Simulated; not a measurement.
# Ni: the change of pressure and energy less free atoms with volume scale

All results are calculated. Periodic Kohn-Sham DFT of a crystal at fixed atoms, scaled to volume_scale times the given cell; pressure positive in compression, energy less spherical unpolarised free atoms, largest_vzz the field gradient of largest size among the nuclei.

The cell before it is scaled or strained (space group P6_3/mmc, No. 194):
```
Ni
1.0
      2.4852     0.0000     0.0000
     -1.2426     2.1523     0.0000
      0.0000     0.0000     4.0852
Ni
2
Direct
  0.33333 0.66667 0.25000
  0.66667 0.33333 0.75000
```

Settings of every row: method all-electron LAPW; functional PBE; relativity scalar; k mesh 15x15x8; filling fermi-dirac; smearing width 0.05 eV; basis error target 1 meV/atom; nucleus gaussian.

Atom:
```
element  start moment (bohr magneton)
     Ni                           1.5
     Ni                           1.5
```

Limits: the cell comes from a prototype or a list of computed structures and needn't be the stable phase.

```
row  volume scale  V (Å³/atom)  pressure (GPa)  energy less free atoms (eV/atom)  cell moment (bohr magneton)
  1          0.95       10.379           11.49                           -7.0681                        1.294
  2         0.975       10.653           5.317                           -7.0823                        1.301
  3             1       10.926          -0.014                           -7.0868                        1.307
  4         1.025       11.199               ?                                 ?                            ?
  5          1.05       11.472          -8.583                           -7.0714                        1.316
```

Question: what pressure and energy less free atoms should row 4 give?

Worked fit of pressure. Take u = (V_r/V)^(2/3) − 1 with V_r = 10.79 Å³ an atom, which is twice the finite (Eulerian) strain; such expansions in the strain, on which the Birch-Murnaghan equation of state is built, carry the rest volume and the bulk modulus. The shown rows have u = 0.02623, 0.00856, -0.00832, -0.04004. Least squares give pressure = 2.5463 + 315.993 × u + 950.36 × u² GPa; a straight line predicts inner rows, each left out in turn, worse (root mean square 0.65 against 0.0077 GPa). The rows lie off it by 0.001, -0.004, 0.003, -0.001. The pressure vanishes at u = -0.0083, or V = 10.93 Å³ an atom, and there the bulk modulus at fixed shape and fractions is B = −V dP/dV = (2/3)(1 + u) dP/du = 199 GPa. Letting shape and atoms relax would as a rule lower it, by much in layered, chain or molecular crystals. The withheld row has u = -0.0245, so the fit gives 2.5463 + 315.993 × (-0.0245) + 950.36 × (-0.0245)² = -4.625 GPa.

The calculation gave -4.614 GPa. The fit lies 0.011 GPa (0.055 % of the column's range) below it; its largest miss of a shown row is 0.004 GPa.

Worked fit of energy less free atoms. Take u = (V_r/V)^(2/3) − 1 with V_r = 10.79 Å³ an atom, which is twice the finite (Eulerian) strain; such expansions in the strain, on which the Birch-Murnaghan equation of state is built, carry the rest volume and the bulk modulus. The shown rows have u = 0.02623, 0.00856, -0.00832, -0.04004. Least squares give energy less free atoms = −7.08568 + 0.2638 × u + 15.499 × u² eV/atom; a straight line predicts inner rows, each left out in turn, worse (root mean square 0.011 against 1.7e-05 eV/atom). All shown rows lie on it to the printed digit. Its lowest point lies at u = -0.0085, or V = 10.93 Å³ an atom, and the curvature there gives the bulk modulus at fixed shape and fractions, B = (4/9)(1 + u)² E″(u)/V = 199 GPa. Letting shape and atoms relax would as a rule lower it, by much in layered, chain or molecular crystals. The withheld row has u = -0.0245, so the fit gives −7.08568 + 0.2638 × (-0.0245) + 15.499 × (-0.0245)² = -7.0828 eV/atom.

The calculation gave -7.0827 eV/atom. The fit lies 0.0001 eV/atom (0.53 % of the column's range) below it, one unit of the last digit.

The other values of row 4: cell moment 1.312 bohr magneton.

Timing: 5 timed runs behind this (inputs of 2 atoms) took 55 to 60 s of wall time each (median 56 s), on one thread (processor not recorded). The program was a development build.
